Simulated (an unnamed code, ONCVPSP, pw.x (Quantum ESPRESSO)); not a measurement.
## pw.x on bcc Ba: one setting changed

Potential: optimised norm-conserving Vanderbilt (ONCV), ONCVPSP 4.0.1.1 (patched build), PBE; core [Kr] 4d10, reference 5s2 5p6 6s2; waves: 5s+6s: rc 2.15 bohr, ncon 4, nbas 8, qcut 4.7 1/bohr, 2 projectors; 5p: rc 3.15 bohr, ncon 3, nbas 7, qcut 4.3 1/bohr, 2 projectors, debl 3.6 Ha; d scattering state at 0.39 Ha: rc 3.35 bohr, ncon 4, nbas 7, qcut 2.9 1/bohr, 1 projector; local part: polynomial inside 1.90 bohr (lpopt 5, dvloc0 0 Ha); core correction: Teter function, fcfact 3.5, rcfact 1.1. In the d channel the program set the typed energies aside and used -0.074 Ha.

The reference run (k-mesh 9³, cutoffs 50/200 Ry, Fermi–Dirac 0.01 Ry, mixing_beta 0.4, conv_thr 1e-9, no spin) gives 0.01 GPa at 63.608 Å³/atom, where all-electron LAPW gives 0.01 GPa. This run, with its own iteration cap, changes smearing to fermi, a wrong or extreme entry chosen on purpose.

```
&control
  calculation='scf', prefix='x', pseudo_dir='./', outdir='./tmp', tstress=.true., disk_io='none'
/
&system
  ibrav=0, nat=1, ntyp=1, ecutwfc=50, ecutrho=200, nbnd=12,
  occupations='smearing', smearing='fermi', degauss=0.01
/
&electrons
  conv_thr=1e-09, mixing_beta=0.4, electron_maxstep=70
/
ATOMIC_SPECIES
Ba 1.0 Ba.UPF
CELL_PARAMETERS angstrom
  -2.51468688 2.51468688 2.51468688
  2.51468688 -2.51468688 2.51468688
  2.51468688 2.51468688 -2.51468688
ATOMIC_POSITIONS crystal
Ba 0.0000 0.0000 0.0000
K_POINTS automatic
9 9 9 0 0 0
```

```bash
pw.x < Ba.scf.in > Ba.scf.out
```

Problem. How does the run end?

Solution. It stops with "set_occupations: smearing fermi unknown".

```
Error in routine  set_occupations (1):
      smearing fermi unknown
```

One of the runs behind this, made with ONCVPSP, took 6 s (wall time) on one thread of Arm Neoverse N1. Command: `oncvpsp.x < Ba.dat > Ba.out`. The host was shared with other jobs. Quantum ESPRESSO was version 7.5.
